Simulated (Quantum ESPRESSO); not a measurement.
## PbS (Fm-3m): a volume series of phonon spectra

Aim: how the vibrations of PbS shift with volume, and the expansion that follows.

Method: DFT LDA, scalar-relativistic, plane waves, GBRV ultrasoft pseudopotentials, in Quantum ESPRESSO 7.5.

The database entry behind the starting cell differs from later determinations by our own check (about 0.1 % short), so it need not match the best structure at ambient conditions.

## 1. The structure

The structure is cubic, space group Fm-3m (No. 225). The conventional cell has a = 5.931 Å, b = 5.931 Å, c = 5.931 Å, α = 90.00°, β = 90.00°, γ = 90.00°. Nearest to Pb lie 6 S at 2.97 Å. Nearest to S lie 6 Pb at 2.97 Å. Farther neighbours and most contacts between anions are not listed.

## 2. Probe on a coarse mesh

A cheap single point shows whether the cell is a metal or an insulator and how far it is from rest; that sets the k-mesh and the occupations of what follows.

probe.in reads:

```
 &control
    calculation='scf',
    prefix='x',
    outdir='./tmp',
    pseudo_dir='./pseudo',
    tprnfor=.true.,
    tstress=.true.,
    verbosity='high',
 /
 &system
    ibrav=0,
    nat=2,
    ntyp=2,
    ecutwfc=40.0,
    ecutrho=240.0,
    occupations='smearing',
    smearing='gaussian',
    degauss=0.01,
 /
 &electrons
    conv_thr=1.0d-07,
    mixing_beta=0.7,
    electron_maxstep=100,
 /
ATOMIC_SPECIES
 Pb    207.2000  Pb.upf
 S      32.0600  S.upf
CELL_PARAMETERS angstrom
     0.000000000    2.965750000    2.965750000
     2.965750000    0.000000000    2.965750000
     2.965750000    2.965750000    0.000000000
ATOMIC_POSITIONS crystal
 Pb     0.000000000   0.000000000   0.000000000
 S      0.500000000   0.500000000   0.500000000
K_POINTS automatic
 6 6 6 0 0 0
```

Run with:

```
$ OMP_NUM_THREADS=1 mpirun -n 8 pw.x -nk 8 -in probe.in > probe.out
```

What it wrote:

```text
Program PWSCF v.7.5

     This program is part of the open-source Quantum ESPRESSO suite
     for quantum simulation of materials; please cite
         "P. Giannozzi et al., J. Phys.:Condens. Matter 21 395502 (2009);
         "P. Giannozzi et al., J. Phys.:Condens. Matter 29 465901 (2017);
         "P. Giannozzi et al., J. Chem. Phys. 152 154105 (2020);
     in publications or presentations arising from this work. More details at

     Message from routine setup:
     using ibrav=0 with symmetry is DISCOURAGED, use correct ibrav instead

     G-vector sticks info
     --------------------
     sticks:   dense  smooth     PW     G-vecs:    dense   smooth      PW
     Sum        1039     685    211                22219    12039    2085

     Using Slab Decomposition

     bravais-lattice index     =            0
     lattice parameter (alat)  =       7.9259  a.u.
     unit-cell volume          =     352.0710 (a.u.)^3
     number of atoms/cell      =            2
     number of atomic types    =            2
     number of electrons       =        20.00
     number of Kohn-Sham states=           14
     kinetic-energy cutoff     =      40.0000  Ry
     charge density cutoff     =     240.0000  Ry
     scf convergence threshold =      1.0E-07
     mixing beta               =       0.7000
     number of iterations used =            8  plain     mixing
     Exchange-correlation=  SLA  PZ   NOGX NOGC
                           (   1   1   0   0   0   0   0)

     celldm(1)=   7.925897  celldm(2)=   0.000000  celldm(3)=   0.000000
     celldm(4)=   0.000000  celldm(5)=   0.000000  celldm(6)=   0.000000

     crystal axes: (cart. coord. in units of alat)
               a(1) = (   0.000000   0.707107   0.707107 )
               a(2) = (   0.707107   0.000000   0.707107 )
               a(3) = (   0.707107   0.707107   0.000000 )

     reciprocal axes: (cart. coord. in units 2 pi/alat)
               b(1) = ( -0.707107  0.707107  0.707107 )
               b(2) = (  0.707107 -0.707107  0.707107 )
               b(3) = (  0.707107  0.707107 -0.707107 )

     PseudoPot. # 1 for Pb read from file:
     ./pseudo/Pb.upf
     Pseudo is Ultrasoft + core correction, Zval = 14.0
     Using radial grid of  899 points,  6 beta functions with:
                l(1) =   0
                l(2) =   0
                l(3) =   1
                l(4) =   1
                l(5) =   2
                l(6) =   2
     Q(r) pseudized with  6 coefficients,  rinner =    1.000   1.000   1.000
                                                       1.000   1.000

     PseudoPot. # 2 for S  read from file:
     ./pseudo/S.upf
     Pseudo is Ultrasoft + core correction, Zval =  6.0
     Using radial grid of  907 points,  6 beta functions with:
                l(1) =   0
                l(2) =   0
                l(3) =   1
                l(4) =   1
                l(5) =   2
                l(6) =   2
     Q(r) pseudized with  8 coefficients,  rinner =    1.300   1.300   1.300
                                                       1.300   1.300

     atomic species   valence    mass     pseudopotential
     Pb               14.00   207.20000     Pb( 1.00)
     S                 6.00    32.06000     S ( 1.00)

     48 Sym. Ops., with inversion, found

                                    s                        frac. trans.

      isym =  1     identity

 cryst.   s( 1) = (     1          0          0      )
                  (     0          1          0      )
                  (     0          0          1      )

 cart.    s( 1) = (  1.0000000 -0.0000000  0.0000000 )
                  ( -0.0000000  1.0000000  0.0000000 )
                  ( -0.0000000  0.0000000  1.0000000 )

      isym =  2     180 deg rotation - cart. axis [0,0,1]

 cryst.   s( 2) = (     0          1         -1      )
                  (     1          0         -1      )
                  (     0          0         -1      )

 cart.    s( 2) = ( -1.0000000  0.0000000  0.0000000 )
                  (  0.0000000 -1.0000000  0.0000000 )
                  (  0.0000000 -0.0000000  1.0000000 )

      isym =  3     180 deg rotation - cart. axis [0,1,0]

 cryst.   s( 3) = (     0         -1          1      )
                  (     0         -1          0      )
                  (     1         -1          0      )

 cart.    s( 3) = ( -1.0000000 -0.0000000 -0.0000000 )
                  (  0.0000000  1.0000000 -0.0000000 )
                  (  0.0000000  0.0000000 -1.0000000 )

      isym =  4     180 deg rotation - cart. axis [1,0,0]

 cryst.   s( 4) = (    -1          0          0      )
                  (    -1          0          1      )
                  (    -1          1          0      )

 cart.    s( 4) = (  1.0000000  0.0000000 -0.0000000 )
                  ( -0.0000000 -1.0000000 -0.0000000 )
                  ( -0.0000000 -0.0000000 -1.0000000 )

      isym =  5     180 deg rotation - cart. axis [1,1,0]

 cryst.   s( 5) = (    -1          0          1      )
[...]
cart.    s( 5) = ( -0.0000000  1.0000000 -0.0000000 )
[...]
isym =  6     180 deg rotation - cart. axis [1,-1,0]

 cryst.   s( 6) = (     0         -1          0      )
[...]
cart.    s( 6) = (  0.0000000 -1.0000000 -0.0000000 )
[...]
isym =  7      90 deg rotation - cart. axis [0,0,-1]

 cryst.   s( 7) = (     0          1          0      )
[...]
cart.    s( 7) = (  0.0000000  1.0000000  0.0000000 )
[...]
isym =  8      90 deg rotation - cart. axis [0,0,1]

 cryst.   s( 8) = (     1          0         -1      )
[...]
cart.    s( 8) = ( -0.0000000 -1.0000000  0.0000000 )
[...]
isym =  9     180 deg rotation - cart. axis [1,0,1]

 cryst.   s( 9) = (    -1          1          0      )
[...]
cart.    s( 9) = (  0.0000000  0.0000000  1.0000000 )
[...]
isym = 10     180 deg rotation - cart. axis [-1,0,1]

 cryst.   s(10) = (     0          0         -1      )
[...]
cart.    s(10) = ( -0.0000000  0.0000000 -1.0000000 )
[...]
isym = 11      90 deg rotation - cart. axis [0,1,0]

 cryst.   s(11) = (     0          0          1      )
[...]
cart.    s(11) = ( -0.0000000 -0.0000000  1.0000000 )
[...]
isym = 12      90 deg rotation - cart. axis [0,-1,0]

 cryst.   s(12) = (     1         -1          0      )
[...]
5.8105   7.2286  10.5107  13.0031  13.0031  13.6034

     occupation numbers
     1.0000   1.0000   1.0000   1.0000   1.0000   1.0000   1.0000   1.0000
     1.0000   1.0000   0.0000   0.0000   0.0000   0.0000

          k = 0.3536 0.1179-0.1179 (  1498 PWs)   bands (ev):

    -8.4508  -8.4153  -8.4037  -8.3815  -8.3696  -4.4416   0.5554   5.6880
     5.7258   6.8575  10.2340  11.9602  12.2522  14.0707

     occupation numbers
     1.0000   1.0000   1.0000   1.0000   1.0000   1.0000   1.0000   1.0000
     1.0000   1.0000   0.0000   0.0000   0.0000   0.0000

          k =-0.2357-0.4714 0.4714 (  1493 PWs)   bands (ev):

    -8.4602  -8.4171  -8.4035  -8.3747  -8.3590  -3.8842  -0.3398   5.3331
     5.9687   6.8418   9.9871  11.1290  11.7068  15.4774

     occupation numbers
     1.0000   1.0000   1.0000   1.0000   1.0000   1.0000   1.0000   1.0000
     1.0000   1.0000   0.0000   0.0000   0.0000   0.0000

          k =-0.1179-0.3536 0.3536 (  1509 PWs)   bands (ev):

    -8.4450  -8.4220  -8.3999  -8.3733  -8.3721  -4.0380  -0.1809   5.0125
     6.4665   7.5749   9.3936  10.4956  12.0930  15.6943

     occupation numbers
     1.0000   1.0000   1.0000   1.0000   1.0000   1.0000   1.0000   1.0000
     1.0000   1.0000   0.0000   0.0000   0.0000   0.0000

          k = 0.0000-0.2357 0.2357 (  1502 PWs)   bands (ev):

[...]
occupation numbers
[...]
k = 0.4714 0.0000-0.0000 (  1503 PWs)   bands (ev):

[...]
occupation numbers
[...]
k =-0.1179-0.5893 0.5893 (  1501 PWs)   bands (ev):

[...]
occupation numbers
[...]
k =-0.0000-0.4714 0.4714 (  1516 PWs)   bands (ev):

[...]
occupation numbers
[...]
k =-0.7071 0.0000 0.0000 (  1524 PWs)   bands (ev):

    -8.5582  -8.4368  -8.3735  -8.3472  -8.3472  -3.5431   0.9721   3.0650
[...]
occupation numbers
     1.0000   1.0000   1.0000   1.0000   1.0000   1.0000   1.0000   1.0000
[...]
k =-0.2357-0.4714 0.7071 (  1508 PWs)   bands (ev):

    -8.4807  -8.4114  -8.4040  -8.3696  -8.3642  -3.9368   0.1791   4.6456
[...]
occupation numbers
     1.0000   1.0000   1.0000   1.0000   1.0000   1.0000   1.0000   1.0000
     1.0000   1.0000   0.0000   0.0000   0.0000   0.0000

          k =-0.1179-0.3536 0.5893 (  1512 PWs)   bands (ev):

    -8.4916  -8.4087  -8.3912  -8.3875  -8.3548  -3.6241  -0.0614   4.3151
     4.5614   7.2899  10.0374  12.3380  12.6673  15.6936

     occupation numbers
     1.0000   1.0000   1.0000   1.0000   1.0000   1.0000   1.0000   1.0000
     1.0000   1.0000   0.0000   0.0000   0.0000   0.0000

          k =-0.7071 0.2357 0.0000 (  1510 PWs)   bands (ev):

    -8.5258  -8.4154  -8.3906  -8.3706  -8.3471  -3.5079   0.3869   3.4376
     4.3142   6.5000  11.3502  12.4609  13.3049  15.0525

     occupation numbers
     1.0000   1.0000   1.0000   1.0000   1.0000   1.0000   1.0000   1.0000
     1.0000   1.0000   0.0000   0.0000   0.0000   0.0000

     the Fermi energy is     8.4027 ev

!    total energy              =    -188.19731795 Ry
     estimated scf accuracy    <       0.00000005 Ry
     smearing contrib. (-TS)   =      -0.00009734 Ry
     internal energy E=F+TS    =    -188.19722061 Ry

     The total energy is F=E-TS. E is the sum of the following terms:
     one-electron contribution =     -36.90773508 Ry
     hartree contribution      =      31.43306305 Ry
     xc contribution           =     -71.49290452 Ry
     ewald contribution        =    -111.22964406 Ry

     convergence has been achieved in   8 iterations

     negative rho (up, down):  1.612E-02 0.000E+00

     Forces acting on atoms (cartesian axes, Ry/au):

     atom    1 type  1   force =    -0.00000000    0.00000000   -0.00000000
     atom    2 type  2   force =     0.00000000   -0.00000000   -0.00000000
     The non-local contrib.  to forces
     atom    1 type  1   force =     0.00000000    0.00000000    0.00000000
     atom    2 type  2   force =     0.00000000   -0.00000000   -0.00000000
     The ionic contribution  to forces
     atom    1 type  1   force =     0.00000000    0.00000000    0.00000000
     atom    2 type  2   force =     0.00000000   -0.00000000    0.00000000
     The local contribution  to forces
     atom    1 type  1   force =     0.00000000    0.00000000    0.00000000
     atom    2 type  2   force =    -0.00000000   -0.00000000   -0.00000000
     The core correction contribution to forces
     atom    1 type  1   force =     0.00000000    0.00000000   -0.00000000
     atom    2 type  2   force =    -0.00000000    0.00000000   -0.00000000
     The Hubbard contrib.    to forces
     atom    1 type  1   force =     0.00000000    0.00000000    0.00000000
     atom    2 type  2   force =     0.00000000    0.00000000    0.00000000
     The SCF correction term to forces
     atom    1 type  1   force =    -0.00000000    0.00000000    0.00000000
     atom    2 type  2   force =     0.00000000   -0.00000000   -0.00000000

     Total force =     0.000000     Total SCF correction =     0.000000

     Computing stress (Cartesian axis) and pressure

     negative rho (up, down):  1.612E-02 0.000E+00
          total   stress  (Ry/bohr**3)                   (kbar)     P=      -27.71
  -0.00018839  -0.00000000  -0.00000000          -27.71       -0.00       -0.00
  -0.00000000  -0.00018839  -0.00000000           -0.00      -27.71       -0.00
  -0.00000000  -0.00000000  -0.00018839           -0.00       -0.00      -27.71

     kinetic stress (kbar)   9318.65      0.00      0.00
                                0.00   9318.65      0.00
                                0.00      0.00   9318.65

     local   stress (kbar)    466.64     -0.00      0.00
                               -0.00    466.64      0.00
                                0.00      0.00    466.64

     nonloc. stress (kbar)   5769.03     -0.00     -0.00
                               -0.00   5769.03     -0.00
                               -0.00     -0.00   5769.03

     hartree stress (kbar)   4377.87      0.00     -0.00
                                0.00   4377.87      0.00
                               -0.00      0.00   4377.87

     exc-cor stress (kbar)  17271.68      0.00      0.00
                                0.00  17271.68      0.00
                                0.00      0.00  17271.68

     corecor stress (kbar) -21739.97     -0.00      0.00
                               -0.00 -21739.97      0.00
                                0.00      0.00 -21739.97

     ewald   stress (kbar) -15491.62      0.00      0.00
                                0.00 -15491.62      0.00
                                0.00      0.00 -15491.62

     hubbard stress (kbar)      0.00      0.00      0.00
                                0.00      0.00      0.00
                                0.00      0.00      0.00

     DFT-D   stress (kbar)      0.00      0.00      0.00
[...]
XDM     stress (kbar)      0.00      0.00      0.00
[...]
dft-nl  stress (kbar)      0.00      0.00      0.00
                                0.00      0.00      0.00
                                0.00      0.00      0.00

     TS-vdW  stress (kbar)      0.00      0.00      0.00
                                0.00      0.00      0.00
                                0.00      0.00      0.00

     MDB     stress (kbar)      0.00      0.00      0.00
                                0.00      0.00      0.00
                                0.00      0.00      0.00

     3D-RISM stress (kbar)      0.00      0.00      0.00
                                0.00      0.00      0.00
                                0.00      0.00      0.00

     Writing all to output data dir ./tmp/x.save/ :
     XML data file, charge density, pseudopotentials, collected wavefunctions

   JOB DONE.
```

Elapsed: 4 s, on 8 MPI ranks of Intel Xeon at 2.70GHz, shared host.

This step gave:

* volume per atom: 26.09 Å³
* pressure: -2.771 GPa
* gap on the k-mesh: 0.2378 eV

The start is under -2.8 GPa at this level and looks like an insulator or semiconductor on this mesh.

[end of part 1 of 6]

[Logs are printed without paths, hosts, clocks, repeated set-up lines and the standing remarks that a program may print on its own settings, such as how far it seeks lower states.]

[Hosts, paths, dates, database ids (printed as entryN), source tags and the programs' standing remarks are cut or masked in the printed files.]

[A step with changed settings may run another functional than the one named; its input shows which.]

[Of the runs on displaced cells, only some may be shown.]
